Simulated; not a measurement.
Ge: energy change per atom and pressure against volume scale

All results are calculated. Plane-wave DFT, scalar-relativistic PAW made under PBE with cores redone for the functional, no dispersion; the given relaxed cell is scaled uniformly, energy at zero smearing counts from the unscaled cell, pressure at the given Fermi-Dirac smearing is positive in compression.

The cell before it is scaled or strained (space group P6_3/mmc, No. 194):
```
cell vectors (Å)
   3.0437     0.0000     0.0000
  -1.5219     2.6360     0.0000
   0.0000     0.0000     9.9805
atoms (fractions of the cell vectors)
Ge  0.00000  1.00000  1.00000
Ge  0.00000  1.00000  0.50000
Ge  0.33333  0.66667  0.25000
Ge  0.66667  0.33333  0.75000
```

Settings of every row: spin polarised no; functional RPBE; wave cutoff 420 eV; smearing width 0.1 eV; k mesh 13x13x4.

Atom starting moment: 0 on all atoms.

Limits: the cell comes from a prototype or a list of computed structures and needn't be the stable phase.

| row | volume scale | V (Å³/atom) | energy change per atom (meV) | pressure (GPa) |
| --- | --- | --- | --- | --- |
| 1 | 0.88 | 17.617 | 64.59 | 9.78 |
| 2 | 0.92 | 18.417 | ? | ? |
| 3 | 0.96 | 19.218 | 5.7 | 2.52 |
| 4 | 1.04 | 20.82 | 6.23 | -2.2 |
| 5 | 1.08 | 21.62 | 22.04 | -3.9 |
| 6 | 1.12 | 22.421 | 45.44 | -5.25 |

Question: what energy change per atom and pressure should row 2 give?

Worked fit of energy change per atom. Take u = (V_r/V)^(2/3) − 1 with V_r = 20.82 Å³ an atom, which is twice the finite (Eulerian) strain; such expansions in the strain, on which the Birch-Murnaghan equation of state is built, carry the rest volume and the bulk modulus. The shown rows have u = 0.1178, 0.05483, 0, -0.02482, -0.04819. Least squares give energy change per atom = 6.095 − 438.022 × u + 7928.76 × u² meV; a straight line predicts inner rows, each left out in turn, worse (root mean square 26 against 0.36 meV). The rows lie off it by 0.07, -0.21, 0.14, 0.19, -0.18 (root mean square 0.17 meV). The withheld row has u = 0.0852, so the fit gives 6.095 − 438.022 × (0.0852) + 7928.76 × (0.0852)² = 26.33 meV.

The calculation gave 26.1 meV. The fit lies 0.23 meV (0.39 % of the column's range) above it; its largest miss of a shown row is 0.21 meV.

Worked fit of pressure. Take u = (V_r/V)^(2/3) − 1 with V_r = 20.82 Å³ an atom, which is twice the finite (Eulerian) strain; such expansions in the strain, on which the Birch-Murnaghan equation of state is built, carry the rest volume and the bulk modulus. The shown rows have u = 0.1178, 0.05483, 0, -0.02482, -0.04819. Least squares give pressure = −2.221 + 73.938 × u + 236.66 × u² GPa; a straight line predicts inner rows, each left out in turn, worse (root mean square 0.79 against 0.041 GPa). The rows lie off it by 0.01, -0.02, 0.02, 0.01, -0.02. The pressure vanishes at u = 0.0276, or V = 19.99 Å³ an atom, and there the bulk modulus at fixed shape and fractions is B = −V dP/dV = (2/3)(1 + u) dP/du = 59.6 GPa. Letting shape and atoms relax would as a rule lower it, by much in layered, chain or molecular crystals. The withheld row has u = 0.0852, so the fit gives −2.221 + 73.938 × (0.0852) + 236.66 × (0.0852)² = 5.80 GPa.

The calculation gave 5.76 GPa. The fit lies 0.04 GPa (0.27 % of the column's range) above it; its largest miss of a shown row is 0.02 GPa.

Run times: 7 timed runs behind this (RPBE equation of state; inputs of 4 atoms) took 3.7 to 6.6 s of wall time each (median 4.8 s), on 2 threads of Arm Neoverse V2. The hosts were shared with other jobs. The program was a development build.
